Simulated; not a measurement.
Computed with DFT PBE, scalar-relativistic, plane waves, PAW. All cells share a 420 eV cutoff and Γ-centred k meshes spaced at most about 0.3 Å⁻¹ (about 0.25 or finer for metals, 2π included). No spin polarisation.

These are static total energies at zero pressure.

Task: Order these relaxed structures of Be2CdO3 by energy, lowest first, with the energy over the lowest of them.
A. Space group Cmcm (No. 63), orthorhombic, a = 6.614 Å, b = 8.857 Å, c = 4.053 Å. Around Be lie 4 O at 1.60–1.67 Å; Cd is surrounded by 2 O at 2.43 Å and 6 O at 2.65–2.73 Å; around O on a site of symmetry m lie 2 Be at 1.60 Å, 1 Cd at 2.43 Å, 1 O at 2.53 Å and 2 Cd at 2.65 Å; O on a site of symmetry m2m has 4 Be at 1.67 Å, 4 O at 2.53–2.54 Å, 2 Cd at 2.73 Å and 4 O at 2.74 Å.
B. Space group P6/mmm (No. 191), hexagonal, a = 5.176 Å, c = 3.120 Å. Be has 3 O at 1.49 Å, 5 Be at 2.99–3.12 Å and 6 Cd at 3.37 Å; around Cd lie 12 O at 3.02 Å, 2 Cd at 3.12 Å and 12 Be at 3.37 Å; O has 2 Be at 1.49 Å, 4 O at 2.59 Å and 4 Cd at 3.02 Å.

Result: A (0 meV/atom), B (227 meV/atom). Counting O atoms around Be and Cd (those within 1.25 times the shortest such distance or 1.15 times the sum of covalent radii, 1.27 where that leaves under three; a plus sign parts nearer from farther groups; the shortest distance is added where it exceeds 1.18 times the sum of covalent radii): A has Be 4, Cd 2+6; B has Be 3, Cd 12 from 3.0 Å. Both come from invented guesses. The lowest form computed isn't among them: it has Be and Cd ordered on wurtzite sites, space group Cmc2_1 (No. 36), 9.3 Å³/atom and lies 283 meV/atom below the best shown.

No dispersion correction is applied, so the spacing and binding between layers, chains or molecules are poorly described (P6/mmm), and this can change margins and order among such cells. Cells relaxed within their symmetry can be saddle points. Some types were kept out of the candidates beforehand, so the set may lack a known form.
